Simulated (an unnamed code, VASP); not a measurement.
# SnS2 in VASP and in the unnamed code

POSCAR

```
SnS2
1.0
    1.8307252305      1.0569697046      5.9267381936
   -1.8307252305      1.0569697046      5.9267381936
    0.0000000000     -2.1139394093      5.9267381936
Sn S
1 2
Direct
    0.0000000000      0.0000000000      0.0000000000
    0.2512363772      0.2512363772      0.2512363772
    0.7487636228      0.7487636228      0.7487636228
```

File INCAR.step1:

```
SYSTEM = SnS2
ALGO = Normal ; EDIFF = 1E-4
ENCUT = 520 ; GGA = PE
ISMEAR = 0 ; LASPH = .True.
LCHARG = .False. ; LREAL = .False.
LWAVE = .True. ; NBANDS = 20
NELM = 100 ; PREC = Accurate
SIGMA = 0.01
```

File INCAR.step2:

```
SYSTEM = SnS2
ALGO = Normal ; EDIFF = 1E-6
ENCUT = 520 ; ISIF = 2
ISMEAR = 0 ; ISTART = 1
LASPH = .True. ; LCHARG = .False.
LMIXTAU = .True. ; LREAL = .False.
LWAVE = .False. ; METAGGA = R2SCAN
NBANDS = 20 ; NELM = 100
PREC = Accurate ; SIGMA = 0.01
```

Contents of KPOINTS:

```
k-points
0
Gamma
  8 8 8
  0 0 0
```

Input for the unnamed code:

```yaml
crystal:
  lattice:
    - [1.8307252305, 1.0569697046, 5.9267381936]
    - [-1.8307252305, 1.0569697046, 5.9267381936]
    - [0.0, -2.1139394093, 5.9267381936]
  atoms:
    - { symbol: Sn, position: [0.0, 0.0, 0.0] }
    - { symbol: S, position: [0.2512363772, 0.2512363772, 0.2512363772] }
    - { symbol: S, position: [0.7487636228, 0.7487636228, 0.7487636228] }
kpoints:
  mp_grid: { grid: [8, 8, 8] }
  band_path:
    path:
      - [0.0, 0.0, 0.0]
      - [0.5, 0.5, 0.5]
      - [0.8127655917, 0.1872344083, 0.5]
      - [0.5, -0.1872344083, 0.1872344083]
      - [0.5, 0.0, 0.0]
      - [0.3436172042, -0.3436172042, 0.0]
      - [0.6563827958, 0.0, 0.3436172042]
      - [0.5, 0.0, 0.5]
      - [0.1718086021, -0.1718086021, 0.0]
    npoints: 1
hamiltonian:
  xc: r2scan
scf:
  occupations: { method: fixed }
  n_extra_bands: 4
output:
  forces: true
  stress: true
  eigenvalues: true
```

Change from the starting cell: uniaxial_z strain -1.5%.

Alike in both runs: task single point; functional r2SCAN; k mesh 8 × 8 × 8; no spin polarisation.

```csv
,VASP,unnamed code
version,VASP 6.6.1,unnamed code
potentials or method,"VASP PAW PBE potentials, release 64 (Sn_d, S)","plane waves, PAW"
plane-wave cutoff (eV),520,500
occupations,"gaussian, width 0.01 eV",fixed
valence electrons in the cell,26,26
```

The unnamed code gave:

```
gap on the k mesh at the Fermi level (eV)       : 1.33
pressure (GPa)                                  : 1.2
largest component of the traceless stress (GPa) : 0.18
rms of the force components (eV/Å)              : 0.019
```

Task: Estimate VASP's values.

Result: gap on the k mesh at the Fermi level (eV): 1.34; pressure (GPa): 1.1; largest component of the traceless stress (GPa): 0.18; rms of the force components (eV/Å): 0.018.

Atom by atom the forces differ by 0.000 eV/Å (rms over components).

Caveats: the PAW data sets were made with another functional, which shifts forces and pressure a little (VASP); spin-orbit coupling is left out, which moves the levels of the heavy elements. A k mesh can miss the band edges.
